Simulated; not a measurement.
The calculation used DFT PBE, scalar-relativistic, plane waves, PAW. All cells share a 420 eV cutoff and Γ-centred k meshes spaced at most about 0.3 Å⁻¹ (about 0.25 or finer for metals, 2π included). Spin is collinear in cells that carry moments; the others ran without spin or lost their moments.

All energies are static (0 K, no zero-point motion).

Two relaxed structures of Ge5Mo:

A. (parallel moments up to 1.7 μB)

```xyz
6
Lattice="5.1640 0.0000 0.0000 -2.5820 4.4722 0.0000 0.0000 0.0000 5.0887" Properties=species:S:1:pos:R:3 pbc="T T T"
Ge    0.0000    2.9814    0.0000
Ge    2.5820    1.4907    0.0000
Ge    2.5820    0.0000    2.5443
Ge    1.2910    2.2361    2.5443
Ge   -1.2910    2.2361    2.5443
Mo    0.0000    0.0000    0.0000
```

B. (no moments)

```xyz
6
Lattice="3.3599 0.0000 0.0000 0.0000 3.3599 0.0000 0.0000 0.0000 9.3056" Properties=species:S:1:pos:R:3 pbc="T T T"
Ge    1.6800    1.6800    2.8538
Ge    1.6800    1.6800    6.4518
Ge    0.0000    0.0000    1.3389
Ge    0.0000    0.0000    7.9667
Ge    0.0000    0.0000    4.6528
Mo    1.6800    1.6800    0.0000
```

Question: Which is lower in energy, and by how much?

Answer: B is lower, by 0.58 eV/atom. A has space group P6/mmm (No. 191), 19.6 Å³/atom and no gap on its mesh; B has space group P4/mmm (No. 123), 17.5 Å³/atom and no gap. Counting Ge atoms around Mo (those within 1.25 times the shortest such distance or 1.15 times the sum of covalent radii, 1.27 where that leaves under three; a plus sign parts nearer from farther groups), A has Mo 6+12 and B has Mo 10. A holds Ge–Ge nets (shortest 2.58 Å); in B the shortest Ge–Ge distance is 2.68 Å, near bonding range too. Their magnetic states differ too. The denser one is the lower, and pressure would at first widen the difference. Even the lower one lies +0.19 eV/atom against the reference forms of the elements (uncorrected), so neither is stable at this level. In A, around Ge on a site of symmetry -6m2 lie 9 Ge at 2.95–2.98 Å and 3 Mo at 2.98 Å; Ge on a site of symmetry mmm has 4 Ge at 2.58 Å and 4 Ge at 2.95 Å; Mo has 6 Ge at 2.98 Å and 12 Ge at 3.62 Å. In B, Ge on a site of symmetry 4mm is surrounded by 8 Ge at 2.82–2.98 Å, 1 Mo at 2.85 Å, 4 Ge at 3.36 Å and 1 Ge at 3.60 Å; Ge on a second site of symmetry 4mm has 5 Ge at 2.68–2.82 Å, 4 Mo at 2.73 Å and 5 Ge at 3.31–3.36 Å; Mo has 10 Ge at 2.73–2.85 Å and 4 Mo at 3.36 Å; 1 more site not described. Both come from invented guesses.

The magnetic state reached may not be the lowest. Cells relaxed within their symmetry can be saddle points. Some candidate types were left out of the draw beforehand, so a known form may be missing.
